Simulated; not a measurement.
## Two states of EuHF2

```yaml
crystal:
  lattice:
    - [1.84161, 1.06326, 4.85935]
    - [-1.84161, 3.18976, 0.00000]
    - [1.84161, 5.31626, -4.85936]
  atoms:
    - { symbol: H, position: [0.00000, 0.50000, 0.50000] }
    - { symbol: H, position: [0.50000, 0.50000, 0.00000] }
    - { symbol: F, position: [0.33520, 0.41760, 0.08240] }
    - { symbol: F, position: [0.83520, 0.41760, 0.58240] }
    - { symbol: F, position: [0.16480, 0.58240, 0.41760] }
    - { symbol: F, position: [0.66480, 0.58240, 0.91760] }
    - { symbol: Eu, position: [0.00000, 0.00000, 0.00000] }
    - { symbol: Eu, position: [0.50000, 0.00000, 0.50000] }
```

Level: PBE; 420 eV; 4×6×3 Γ-centred mesh; fermi-dirac occupations (width 0.0135 eV); the program, fixed geometry.

State A: Eu7 up, Eu8 up (collinear spin). State B: Eu7 up, Eu8 down (collinear spin).

Task: Compare the two self-consistent states.

Result: State A is lower by 30.2 meV an atom at zero smearing.

```
state  free energy (meV/atom)  largest moment in a small sphere (μB)  net moment (μB/cell)  gap on mesh (eV)  pressure (GPa)  largest force (eV/Å)
    A                     0.0                                   6.76                 15.47             metal             9.8                  1.48
    B                    30.2                                   6.72                  0.30             metal            10.0                  1.42
```

Origin: a known structure type with other elements, at an estimated volume, so it need not be a known compound. Caveats: semilocal functionals often miss the gap of such magnets; the k mesh is coarse if the cell is a metal; f shells without a U or exact exchange are poorly placed.

Timing: of two timed runs behind this (inputs of 8 atoms), the shorter took 62 s of wall time and the longer 77 s, on one thread (processor not recorded). The program was a development build.
